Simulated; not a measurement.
This is a band-structure calculation with a PAW code on InSb as a honeycomb monolayer; the level of theory is PBE. The cell was relaxed beforehand with r2SCAN.

Input file:
```yaml
crystal:
  lattice:
    - [4.6304323919, 0.0, 0.0]
    - [-2.3152161959, 4.0100720819, 0.0]
    - [0.0, 0.0, 24.6]
  atoms:
    - { symbol: In, position: [0.3333333333, 0.6666666667, 0.3187163736] }
    - { symbol: Sb, position: [0.6666666667, 0.3333333333, 0.3479502931] }
  periodic: [true, true, false]
kpoints:
  mp_grid: { grid: [6, 6, 1] }
  band_path:
    path:
      - [0, 0, 0]
      - [0.5, 0, 0]
      - [0.3333333333333, 0.3333333333333, 0]
      - [0, 0, 0]
    npoints: 10
hamiltonian:
  xc: pbe
scf:
  occupations: { method: fermi_dirac, width: 0.02 }
  n_extra_bands: 4
output:
  forces: true
  stress: true
  eigenvalues: true
```

Command: `dft run input.yaml --threads 2 --pin off --max-ram 20275MiB --backend cpu --events-out ev --progress --plain --runs-dir out`. It took 5.6 s on 2 threads of AMD EPYC 7R13 Processor (Zen 3), with other jobs on the host, load about 1.9 per core; peak host memory 0.77 GiB.

Question: What does the program print?

Answer: The log, with set-up remarks and timings taken out:
```
scf.n_extra_bands = 4 over 14 filled bands (N_el = 28.0): the run solves 18 bands
Pseudopotential: In, paw, valence charge 13, recommended cutoff 420 eV (normal)
Pseudopotential: Sb, paw, valence charge 15, recommended cutoff 420 eV (normal)
Functional definition: PBE
Crystal: 2 atoms, lattice volume = 456.782 Å³
Basis set: ecut = 420 eV, 8945 PW (Γ)
Symmetry: 6 space group operations
Space group: P3m1 (ITA 156)
k-points: 7 of 36 (time reversal used)
SCF 1 converged in 7 iterations: F = -12081.810194 eV  dr2 = 4.63e-8
Free energy (F): -12081.810194 eV
Fermi energy:    -4.453276 eV
--- Per-component energies (eV) ---
  E_band       = -585.204060
  E_kinetic    = 448.533755
  E_local      = -23716.737568
  E_nonlocal   = 729.199727
  E_hartree    = 11472.606535
  E_xc         = -352.748175
  E_vxc        = -194.017725
  E_paw        = -8729.835029
  E_vpaw       = -797.394236
  E_ewald      = 8067.170538
--- Forces (eV/Å), atoms counted from 1 ---
  atom   1  In      0.00000      0.00000    -0.16487
  atom   2  Sb      0.00000      0.00000      0.16482
--- 2D stress c σ (N/m, compression-positive) ---
        0.634678       0.000000       0.000000
        0.000000       0.634678       0.000000
        0.000000       0.000000       0.000000
  P = ½ c Tr σ = 0.6347 N/m
--- Band table (eV; the first three rows and the last of 7) ---
  k-point 0: bands = […, -18.9210, -18.9210, -14.1758, -7.0306, -4.8378, -4.8378, -4.0916, -1.8593, -0.6629, -0.6629]
  k-point 1: bands = […, -18.9232, -18.9155, -13.9703, -7.5143, -5.9261, -5.2222, -2.8635, -1.7828 (-1.7828°), -0.6988, 0.0153]
  k-point 2: bands = […, -18.9277, -18.9030, -13.4374, -9.0373, -5.7946, -5.6829, -3.0452, -2.1550, -0.0672, 0.7740]
  k-point 6: bands = […, -18.9294, -18.8966, -12.8383, -9.9391, -7.2571, -4.8493, -3.4240, -0.2130, 0.4136, 1.0070]
```
Only the leading digits can be foreseen; the rest is this run's record.

The rows of the band table are 0: (0, 0, 0) = Γ, 1: (0, 1/6, 0), 2: (0, 1/3, 0), 6: (1/3, 1/3, 0) = K.

Levels along the path, in eV from the valence top (v1 is the last filled band, c1 the first empty one):
```csv
point,distance (1/Å),v3,v2,v1,c1,c2,c3
Γ,0.00,-2.19,0.00,0.00,0.75,2.98,4.17
·,0.16,-2.32,-0.75,-0.16,1.55,3.03,4.04
·,0.31,-2.96,-1.13,-0.51,2.05,3.02,4.30
·,0.47,-3.90,-0.95,-0.86,1.90,2.79,4.67
·,0.63,-4.69,-1.10,-0.63,1.58,2.48,5.04
M,0.78,-5.01,-1.19,-0.45,1.40,2.35,5.38
·,0.87,-5.01,-1.38,-0.39,1.45,2.53,5.36
·,0.96,-5.02,-1.75,-0.27,1.50,3.08,5.23
·,1.05,-5.04,-2.11,-0.16,1.49,3.86,4.97
·,1.15,-5.08,-2.34,-0.06,1.45,4.60,4.87
K,1.24,-5.10,-2.42,-0.01,1.41,4.62,5.25
·,1.42,-4.90,-2.16,-0.24,1.63,4.47,4.91
·,1.60,-4.22,-1.55,-0.72,2.14,3.74,4.35
·,1.78,-3.21,-1.07,-0.82,2.35,3.24,3.92
·,1.96,-2.37,-0.85,-0.23,1.70,3.05,3.98
Γ,2.14,-2.19,0.00,0.00,0.75,2.98,4.17
```

With PBE the gap is 0.75 eV and direct, at Γ. The gap is the least over the mesh and the extra points. The mean in-plane stress at these positions is +0.63 N/m, compression counted positive. The largest force is 0.16 eV/Å.

(Calculated; spin-unpolarised; the phase may be known or hypothetical.)

Spin-orbit coupling is left out, which matters wherever the heavy atoms make up the band edges.
